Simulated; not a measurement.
Theory: DFT PBE, scalar-relativistic, plane waves, PAW. Settings: cutoff 420 eV, Γ-centred meshes spaced at most about 0.3 Å⁻¹, and about 0.25 Å⁻¹ or finer for metals (2π included), Gaussian smearing. Spin is collinear.

These are static total energies at zero pressure.

**Question.** Order these relaxed structures of ScTiSe3 by energy, lowest first, with the energy over the lowest of them.
A.
(parallel moments up to 0.6 μB)
Space group P4mm (No. 99). a = 4.691 Å, b = 4.691 Å, c = 6.226 Å, α = 90.00°, β = 90.00°, γ = 90.00°
```
atom  site  symmetry       x       y       z
  Sc    1b       4mm  0.5000  0.5000  0.6258
  Ti    1a       4mm  0.0000  0.0000  0.2423
  Se    2c      2mm. 0.5000  0.0000  0.4091
  Se    1a       4mm  0.0000  0.0000  0.8618
```

B.
(parallel moments up to 0.9 μB)
Space group P4mm (No. 99). a = 4.597 Å, b = 4.597 Å, c = 6.545 Å, α = 90.00°, β = 90.00°, γ = 90.00°
| atom | site | symmetry | x | y | z |
| --- | --- | --- | --- | --- | --- |
| Sc | 1a | 4mm | 0.0000 | 0.0000 | 0.0405 |
| Ti | 1b | 4mm | 0.5000 | 0.5000 | 0.4360 |
| Se | 2c | 2mm. | 0.5000 | 0.0000 | 0.2377 |
| Se | 1a | 4mm | 0.0000 | 0.0000 | 0.6563 |

**Answer.** A (0 meV/atom), B (113 meV/atom). Counting Se atoms around Sc and Ti (those within 1.25 times the shortest such distance or 1.15 times the sum of covalent radii): A has Sc 4, Ti 5; B has Sc 5, Ti 4. Both come from invented guesses.

No dispersion correction is applied, so the spacing and binding between layers, chains or molecules are poorly described (P4mm at 27.7 Å³/atom), and this can change margins and order among such cells. The magnetic state reached may not be the lowest. Cells relaxed within their symmetry can be saddle points. Some candidate types were left out of the draw beforehand, so a known form may be missing.
